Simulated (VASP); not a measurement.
Wanted: the native input for a VASP 6.6.1 run.

```
Task                    : density of states
Functional              : PBE
Dispersion              : D3(BJ)
Potentials or basis     : VASP PAW PBE potentials, release 64 (W_sv, S)
Cutoff                  : 520 eV
k mesh                  : 15 × 15 × 1
Occupations             : gaussian, width 0.1 eV
Spin                    : no spin polarisation
Dipole correction       : yes
k mesh for the DOS      : 23 × 23 × 1
Occupations for the DOS : tetrahedron
Further INCAR settings  : ALGO = Fast; EDIFF = 1e-06; NBANDS = 20
```

WS2, a slab with vacuum:

```
W S
1.0
     3.16829    0.00000    0.00000
    -1.58414    2.74382    0.00000
     0.00000    0.00000   32.00000
W S
1 2
Direct
  0.00000 0.00000 0.50000
  0.33333 0.66667 0.54978
  0.66667 0.33333 0.45022
```

The cell was built by a generator and needn't be a form met in nature.

One way to write it, as run:

POSCAR

```
WS2
1.0
    3.1682884517      0.0000000000      0.0000000000
   -1.5841442259      2.7438182857      0.0000000000
    0.0000000000      0.0000000000     32.0000000000
W S
1 2
Direct
    0.0000000000      0.0000000000      0.5000000000
    0.3333333333      0.6666666667      0.5497824584
    0.6666666667      0.3333333333      0.4502175416
```

INCAR.step1

```
SYSTEM = WS2
PREC = Accurate
ENCUT = 520
EDIFF = 1E-6
ISMEAR = 0
SIGMA = 0.1
LREAL = .FALSE.
LASPH = .TRUE.
NELM = 100
ALGO = Fast
ISIF = 2
LWAVE = .FALSE.
LCHARG = .TRUE.
LMAXMIX = 4
LDIPOL = .TRUE.
IDIPOL = 3
DIPOL = 0.5 0.5 0.500
GGA = PE
IVDW = 12
NBANDS = 20
```

KPOINTS.step1

```
regular mesh
0
G
  15 15 1
  0 0 0
```

INCAR.step2

```
SYSTEM = WS2
PREC = Accurate
ENCUT = 520
EDIFF = 1E-6
ISMEAR = -5
SIGMA = 0.1
LREAL = .FALSE.
LASPH = .TRUE.
NELM = 100
ALGO = Fast
ISIF = 2
LWAVE = .FALSE.
LCHARG = .FALSE.
LMAXMIX = 4
LDIPOL = .TRUE.
IDIPOL = 3
DIPOL = 0.5 0.5 0.500
GGA = PE
IVDW = 12
LORBIT = 10
NBANDS = 20
NEDOS = 2001
ICHARG = 11
```

KPOINTS.step2

```
regular mesh
0
G
  23 23 1
  0 0 0
```

Potentials or basis: VASP PAW PBE potentials, release 64 (W_sv, S).

Run with:

```console
$ cat potpaw_PBE.64/W_sv/POTCAR potpaw_PBE.64/S/POTCAR > POTCAR
$ cp INCAR.step1 INCAR
$ cp KPOINTS.step1 KPOINTS
$ mpirun -np 1 vasp_std > vasp.out
$ cp INCAR.step2 INCAR
$ cp KPOINTS.step2 KPOINTS
$ mpirun -np 1 vasp_std > vasp.out
```

Results of the run:

The valence electrons inside the program's atomic spheres are W 11.99; S 3.71 and the dispersion energy per atom is -0.308 eV.

Wall time 4.1 min on 1 thread of Intel(R) Xeon(R) Platinum 8488C (Sapphire Rapids), on a shared host, peak memory 0.53 GiB.
